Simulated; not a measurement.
**Relaxing RhPb**

Computed with DFT PBE, scalar-relativistic, plane waves, PAW. Cutoff 420 eV, Γ-centred k mesh, Gaussian smearing, no spin polarisation in the final step.

RhPb was placed on the caesium chloride structure type (Pm-3m, No. 221), with Rh in place of Cs, Pb in place of Cl, at a guessed volume.

```
Rh Pb
1.0
     3.47056    0.00000    0.00000
     0.00000    3.47056    0.00000
     0.00000    0.00000    3.47056
Rh Pb
1 1
Direct
  0.00000 0.00000 0.00000
  0.50000 0.50000 0.50000
```

Steps on the 6×6×6 mesh (2 atoms). 5 of 5 steps are shown, and the free energy counts from the last. Trial steps that were taken back and renewals of the plane-wave basis can be among the rows.

```tsv
step	ΔF (meV/atom)	V (Å³/atom)	P (GPa)
1	44.2	20.90	-7.84
2	36.1	17.97	9.93
3	0.8	19.50	-1.47
4	-0.5	19.26	-0.04
5	0.0	19.26	-0.04
```

A final relaxation ran on a 16×16×16 mesh. The relaxed crystal, Pm-3m (No. 221):

Space group Pm-3m (No. 221). a = 3.380 Å, b = 3.380 Å, c = 3.380 Å, α = 90.00°, β = 90.00°, γ = 90.00°
```csv
atom,site,symmetry,x,y,z
Rh,1a,m-3m,0.0000,0.0000,0.0000
Pb,1b,m-3m,0.5000,0.5000,0.5000
```

```
Volume per atom          : 19.31 Å³
Density                  : 13.33 g/cm³
Energy over the elements : 0.13 eV/atom
Gap on the 16×16×16 mesh : 0 eV (a metal)
```

Formation energies are uncorrected and refer to the elements' standard structures at the same level.

The final run used a 16×16×16 mesh on its 2-atom cell and 0.10 eV smearing. The k mesh leaves about 4 meV/atom of noise in metals. Spin–orbit coupling is left out.

Symmetry constrained the relaxation, so the result can be a saddle point.

Cost: 3 runs of about 0.31 core-minutes in all, on Intel Xeon 6975P-C (Granite Rapids) (shared hosts).